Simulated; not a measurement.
input.yaml

```yaml
crystal:
  lattice:
    - [2.2282033339, 1.2864537946, 3.7995997981]
    - [-2.2282033339, 1.2864537946, 3.7995997981]
    - [0.0, -2.5729075892, 3.7995997981]
  atoms:
    - { symbol: Sb, position: [0.2359371477, 0.2359371477, 0.2359371477] }
    - { symbol: Sb, position: [0.7640628523, 0.7640628523, 0.7640628523] }
hamiltonian:
  xc: lda
  pseudopotentials:
    kind: paw
    paw:
      Sb: "pseudopotentials/Sb.paw"
basis:
  ecutwfc: 420
  fft_grid_basis: typed
kpoints:
  mp_grid: { grid: [15, 15, 15], shift: [0, 0, 0] }
magnetization:
  spin_polarized: false
scf:
  occupations: { method: fermi_dirac, width: 0.1 }
output:
  stress: true
```

Output

```
Warning: the record states the generating functional pbe (its physics header spells it `PBE`), which answers neither for hamiltonian.xc's functional nor for the lda family's — results may be inconsistent (PPs are generated against a specific XC)
Engine: dft, aarch64-unknown-linux-gnu
Pseudopotentials: kind: paw
Pseudopotential: Sb, paw, valence charge 15, recommended cutoff 420 eV (normal) 
Functional definition: SPW92
  exchange = slater_x
  correlation = pw_c
Crystal: 2 atoms, lattice volume = 65.349 Å³
Basis set: ecut = 420 eV, 1279 PW (Γ)
Bands: 19, of which v1, the nominal top of the filled ones, is band 15 counted from 1 (14 counted from 0)
Symmetry: 12 space group operations
Space group: R-3m (ITA 166), of the structure as read, at distance tolerance 4.0e-5 Å
k-points: 344 of 3375
Non-local potential: Sb, projectors of the file, l = 0: 2, l = 1: 2, l = 2: 2, l = 3: 2
PAW form: soft (Blöchl's): semilocal exchange-correlation on the pseudo side does not see the compensation charge
PAW frozen core: Sb, regenerated for the run's functional, and the local potential with it (the file was generated under x = pbe(κ = 0.804, μ = 0.2195149727645171), c = pbe(β = 0.06672455060314922))
PAW one-centre angular grid: Sb, 590 points (default); XC on 64 Gauss nodes
Initial density: superposition of atomic densities (neutral atoms: chi_scale 0, normalization atom), corrected by the library's trained network
Initial wavefunctions: pseudopotential atomic-orbital guess
Functional: x = slater, c = lda
SCF iter   1: F=—  HF=-12671.517596 eV  |F-HF|=—  |Δ(HF+E_count)|=         —  Δρ=6.00e-3  dr2=9.87e-3  ethr=1.77e-3  ⟨swp⟩=6.0  Hψ=33005  notcnv=0
SCF iter   2: F=—  HF=-12671.512541 eV  |F-HF|=—  |Δ(HF+E_count)|=   5.05e-3  Δρ=3.22e-3  dr2=2.98e-3  ethr=3.29e-5  ⟨swp⟩=1.8  Hψ=9766  notcnv=0
SCF iter   3: F=—  HF=-12671.511477 eV  |F-HF|=—  |Δ(HF+E_count)|=   1.06e-3  Δρ=4.02e-4  dr2=1.74e-4  ethr=9.95e-6  ⟨swp⟩=2.0  Hψ=9976  notcnv=0
SCF iter   4: F=—  HF=-12671.511422 eV  |F-HF|=—  |Δ(HF+E_count)|=   5.52e-5  Δρ=2.01e-4  dr2=2.13e-5  ethr=5.80e-7  ⟨swp⟩=2.0  Hψ=11701  notcnv=0
SCF iter   5: F=—  HF=-12671.511409 eV  |F-HF|=—  |Δ(HF+E_count)|=   1.33e-5  Δρ=4.91e-5  dr2=3.17e-6  ethr=7.11e-8  ⟨swp⟩=2.0  Hψ=11375  notcnv=0
SCF iter   6: F=—  HF=-12671.511408 eV  |F-HF|=—  |Δ(HF+E_count)|=   4.21e-7  Δρ=1.67e-5  dr2=2.95e-7  ethr=1.06e-8  ⟨swp⟩=2.1  Hψ=7670  notcnv=0
SCF iter   7: F=-12671.511408 eV  HF=-12671.511408 eV  |F-HF|=2.18e-8  |Δ(HF+E_count)|=   3.44e-8  Δρ=7.71e-6  dr2=3.73e-8  ethr=3.33e-10  ⟨swp⟩=5.0  Hψ=24948  notcnv=0
SCF 1 converged in 7 iterations: F = -12671.511408 eV  dr2 = 3.73e-8
SCF converged after 7 iterations
Free energy (F): -12671.511408 eV
Harris-Foulkes:  -12671.511408 eV  (|F-HF|=2.18e-8)
Internal energy: -12671.499311 eV  (E = F + TS)
E sigma→0 (E₀):  -12671.505359 eV
Entropy (-TS):   -0.012098 eV (-6.049 meV/atom)
Fermi energy:    8.449445 eV
--- Per-component energies (eV) ---
  E_band       = -376.584752
  E_kinetic    = 414.193302
  E_local      = -3314.640173  (includes V_loc(G=0)·N_el)
  E_nonlocal   = 731.834362
  E_hartree    = 1487.218162
  E_xc         = -274.694431
  E_vxc        = -193.279343  (∫ρ·V_xc dr)
  E_paw        = -8852.346443  (= ΣΔE_a)
  E_vpaw       = -989.139660  (= ΣTr[D̂ρ^β])
  E_aug_tail   = -0.000004  (compensation charges beyond the density's cutoff)
  E_ewald      = -2864.181732
  E_core_change = 1.117647  (= ΣΔE_core)
  E_smearing   = -0.012098  (= −TS)
  E_closure    = -0.000000  (closes the sum)
  Σ components = -12671.511408   (vs F -12671.511408, Δ=0.00e0)
--- Stress (GPa, compression-positive) ---
       -5.710202       0.000000      -0.000000
        0.000000      -5.710202       0.000000
       -0.000000       0.000000      -4.915278
  P = ⅓ Tr σ = -5.4452 GPa (-54.452 kbar)
```

Timing: a run of the calculation behind this (2 atoms in its input) took 9.8 s of wall time on 4 threads (processor not recorded). The program was a development build.
